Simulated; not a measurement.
The calculation used an electronic-structure code, DFT PBE, scalar-relativistic, plane waves, PAW, and for the lanthanide a 4f-in-core norm-conserving potential. All cells share a 690 eV cutoff and Γ-centred k meshes spaced about 0.3 Å⁻¹ or finer (0.25 for metals, 2π included). No spin polarisation.

A search over trial structures of SmAl2F gave this relaxed cell.

```yaml
crystal:
  lattice:
    - [4.03945, 0.00000, 0.00000]
    - [0.00000, 4.03945, 0.00000]
    - [0.00000, 0.00000, 9.04707]
  atoms:
    - { symbol: Sm, position: [0.00000, 0.00000, 0.31338] }
    - { symbol: Sm, position: [0.00000, 0.00000, 0.68662] }
    - { symbol: Al, position: [0.50000, 0.50000, 0.18831] }
    - { symbol: Al, position: [0.50000, 0.50000, 0.81169] }
    - { symbol: Al, position: [0.00000, 0.50000, 0.00000] }
    - { symbol: Al, position: [0.50000, 0.00000, 0.00000] }
    - { symbol: F, position: [0.00000, 0.50000, 0.50000] }
    - { symbol: F, position: [0.50000, 0.00000, 0.50000] }
```

Wave vectors count in units of this cell's reciprocal vectors.

Question: Is this structure dynamically stable?

Answer: No. The phonons on a 2×2×1 q mesh of the computed 8-atom cell go imaginary, to 154i cm⁻¹ at q = (-0.50, -0.50, 0.00). (Phonon run: 8×8×4 k mesh, Gaussian smearing of 0.10 eV.) With atoms moved at random and symmetry off, it falls by 97 meV/atom into I4/mmm (No. 139). Conventional cell: a = 4.110 Å, c = 17.380 Å. Around Sm lie 4 F at 2.57 Å, 4 Al at 3.12 Å, 4 Al at 3.47 Å, 8 Sm at 4.11–4.24 Å and 1 Al at 4.22 Å; Al on a site of symmetry 4mm has 4 Al at 2.64 Å, 4 Sm at 3.12 Å, 1 Al at 3.33 Å and 4 F at 3.38 Å; Al on a site of symmetry mmm is surrounded by 4 Al at 2.64 Å, 4 Al at 2.91 Å and 4 Sm at 3.47 Å; F has 4 Sm at 2.57 Å, 4 F at 2.91 Å and 4 Al at 3.38 Å.

```
Sm Al F
1.0
    -2.05478    2.05478    8.69010
     2.05478   -2.05478    8.69010
     2.05478    2.05478   -8.69010
Sm Al F
2 4 2
Direct
  0.16124 0.16124 0.00000
  0.83876 0.83876 0.00000
  0.59570 0.59570 0.00000
  0.40430 0.40430 0.00000
  0.50000 0.00000 0.50000
  0.00000 0.50000 0.50000
  0.75000 0.25000 0.50000
  0.25000 0.75000 0.50000
```

Phonons of metals hang on the k mesh and the smearing.

The lanthanide is trivalent by construction, without f bands, f moments or other valences.

Wall times, where recorded: PBE cell relaxation (2 runs, 8 atoms), 3.8 to 4.4 min each on one thread; PBE phonon run, 12 min on 3 threads. They ran on Intel Xeon Platinum 8375C (Ice Lake). Launch command of the longest: `dft run input.yaml --threads 3 --pin off --max-ram 8448MiB --backend cpu --events-out ev --progress --plain --runs-dir out`. Each time covers all that its run computed. The hosts were shared, and the program was a development build.
